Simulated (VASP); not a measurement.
# ZnS: relaxed cell and band gap, by functional

ZnS, F-43m (no. 216), 2 atoms in the cell.

| Functional | Volume (Å³/atom) | Change from the starting volume (fraction) | Gap, path and mesh (eV) |
|---|---|---|---|
| tau-HCTH (libxc) | 20.72 | 0.050 | 2.25 |
| M11-L (libxc) | 19.36 | -0.018 | 2.06 |
| HLE17 (libxc) | 18.87 | -0.043 | 3.50 |
| mBEEF (libxc) | 20.06 | 0.017 | 2.90 |
| r2SCAN (libxc) | 19.57 | -0.008 | 2.71 |

## Input of the first row

INCAR.step1:
```
SYSTEM = ZnS
  ALGO = Normal
  EDIFF = 1E-5
  ENCUT = 600
  GGA = PE
  GGA_COMPAT = .False.
  ISIF = 2
  ISMEAR = 0
  KPAR = 2
  LASPH = .True.
  LCHARG = .False.
  LREAL = .False.
  LWAVE = .True.
  NELM = 150
  PREC = Accurate
  SIGMA = 0.02
```

INCAR.step2:
```
SYSTEM = ZnS
  ALGO = Normal
  EDIFF = 1E-7
  EDIFFG = -0.005
  ENCUT = 600
  GGA_COMPAT = .False.
  IBRION = 2
  ISIF = 3
  ISMEAR = 0
  ISTART = 1
  KPAR = 2
  LASPH = .True.
  LCHARG = .False.
  LIBXC1 = MGGA_X_TAU_HCTH
  LIBXC2 = GGA_C_TAU_HCTH
  LMIXTAU = .True.
  LREAL = .False.
  LWAVE = .False.
  METAGGA = LIBXC
  NELM = 150
  NSW = 60
  PREC = Accurate
  SIGMA = 0.02
```

INCAR.step3, as INCAR.step2 but for:
```
- ISTART = 1
- NSW = 60
+ NSW = 40
```

INCAR.step4, as INCAR.step3 but for:
```
- EDIFFG = -0.005
- IBRION = 2
- ISIF = 3
- NSW = 40
+ ISIF = 2
+ NBANDS = 16
```

KPOINTS:
```
k-points
0
Gamma
  7 7 7
```

KPOINTS_OPT:
```
path GXWKGLUWLK,UX
8
line-mode
reciprocal
 0.0000000000  0.0000000000  0.0000000000  G
 0.5000000000  0.0000000000  0.5000000000  X

 0.5000000000  0.0000000000  0.5000000000  X
 0.5000000000  0.2500000000  0.7500000000  W

 0.5000000000  0.2500000000  0.7500000000  W
 0.3750000000  0.3750000000  0.7500000000  K

 0.3750000000  0.3750000000  0.7500000000  K
 0.0000000000  0.0000000000  0.0000000000  G

 0.0000000000  0.0000000000  0.0000000000  G
 0.5000000000  0.5000000000  0.5000000000  L

 0.5000000000  0.5000000000  0.5000000000  L
 0.6250000000  0.2500000000  0.6250000000  U

 0.6250000000  0.2500000000  0.6250000000  U
 0.5000000000  0.2500000000  0.7500000000  W

 0.5000000000  0.2500000000  0.7500000000  W
 0.5000000000  0.5000000000  0.5000000000  L

 0.5000000000  0.5000000000  0.5000000000  L
 0.3750000000  0.3750000000  0.7500000000  K

 0.6250000000  0.2500000000  0.6250000000  U
 0.5000000000  0.0000000000  0.5000000000  X
```

POSCAR.step1:
```
ZnS
1.0
    0.0000000000      2.7020000000      2.7020000000
    2.7020000000      0.0000000000      2.7020000000
    2.7020000000      2.7020000000      0.0000000000
Zn S
1 1
Direct
    0.7500000000      0.7500000000      0.7500000000
    0.0000000000      0.0000000000      0.0000000000
```

Commands (each step's output is kept before the next begins):
```
cat potpaw_PBE.64/Zn/POTCAR potpaw_PBE.64/S/POTCAR > POTCAR
cp INCAR.step1 INCAR
cp POSCAR.step1 POSCAR
mpirun -np 2 vasp_std > vasp.out
cp INCAR.step2 INCAR
mpirun -np 2 vasp_std > vasp.out
cp CONTCAR POSCAR
rm WAVECAR CHG
cp INCAR.step3 INCAR
mpirun -np 2 vasp_std > vasp.out
cp CONTCAR POSCAR
rm WAVECAR CHG
cp INCAR.step4 INCAR
mpirun -np 2 vasp_std > vasp.out
```

Changes of the last row against the first:
```
(steps 2 and 3 and 4)
- LIBXC1 = MGGA_X_TAU_HCTH
- LIBXC2 = GGA_C_TAU_HCTH
+ LIBXC1 = MGGA_X_R2SCAN
+ LIBXC2 = MGGA_C_R2SCAN
```

VASP 6.6.1 took 170 s on 2 cores (Intel Xeon Platinum 8259CL @ 2.50GHz (Skylake/Cascade Lake)), a shared host.
